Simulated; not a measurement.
# MoS2: a single-point run

Wanted: a converged single-point run for MoS2, and a check of what comes out. The structure is shown as the input types it.

Computed with an electronic-structure code (density functional or hybrid calculation with the settings of its input, plane waves (as first typed), unless a step's input says otherwise).

5 further runs of the same task are left out: 1 for a known fault of the program, 4 that didn't finish.

**1. The structure to begin with**

The structure is trigonal, space group R3m (No. 160). Conventional cell: a = 3.175 Å, b = 3.175 Å, c = 18.582 Å, α = 90.00°, β = 90.00°, γ = 120.00°. Around Mo (site symmetry 3m) lie 6 S at 2.40 Å. S (site symmetry 3m) has 3 Mo at 2.40 Å as nearest neighbours.

Coordinates:

```cif
data_structure
_symmetry_space_group_name_H-M 'P 1'
_symmetry_Int_Tables_number 1
_cell_length_a 6.4595
_cell_length_b 6.4595
_cell_length_c 6.4595
_cell_angle_alpha 28.455
_cell_angle_beta 28.455
_cell_angle_gamma 28.455
_cell_volume 54.08
loop_
_atom_site_label
_atom_site_type_symbol
_atom_site_fract_x
_atom_site_fract_y
_atom_site_fract_z
_atom_site_occupancy
Mo1 Mo 0.99999 0.99999 0.99999 1
S1 S 0.41700 0.41700 0.41700 1
S2 S 0.24968 0.24968 0.24968 1
```

**2. The run**

Input file input.yaml:

```yaml
crystal:
  lattice:
    - [1.5875907338, 0.9165959375, 6.1939396005]
    - [-1.5875907338, 0.9165959375, 6.1939396005]
    - [0.0, -1.8331918751, 6.1939396005]
  atoms:
    - { symbol: Mo, position: [-1.46006e-05, -1.46006e-05, -1.46006e-05] }
    - { symbol: S, position: [0.417001512, 0.417001512, 0.417001512] }
    - { symbol: S, position: [0.2496797553, 0.2496797553, 0.2496797553] }
kpoints:
  mp_grid: { grid: [4, 4, 4] }
hamiltonian:
  xc: hse06
scf:
  occupations: { method: fixed }
  n_extra_bands: 4
  mixing: { beta: 0.005 }
  max_iter: 72
output:
  forces: true
  stress: true
  eigenvalues: true
```

Run with:

```console
$ dft run input.yaml --threads 4 --pin off --max-ram 3686MiB --backend cpu --events-out ev --progress --plain --runs-dir out
```

What happens when this is run?

The run converged and reported no error, with warnings (stress exchange threshold loose, stress scf threshold loose). Its log warns: «output.stress: scf.convergence.dr2_threshold = 1e-7 eV (the SCF's general default) is looser than the 3e-10 eV advised for a printed stress (1e-10 eV for each atom of the ...»

Look at the input: scf.mixing.beta is 0.005. What could go wrong: mixing too weak. Here it converged all the same; such a setting changes the road, not the converged state.

To check: delete scf.mixing.beta (the default then holds).

Timing: two timed runs behind this (inputs of 3 atoms) took 13 s of wall time each, on 4 threads of Intel Xeon Platinum 8375C (Ice Lake). For example: HSE06 single point, 13 s. The hosts were shared, and the program was a development build.
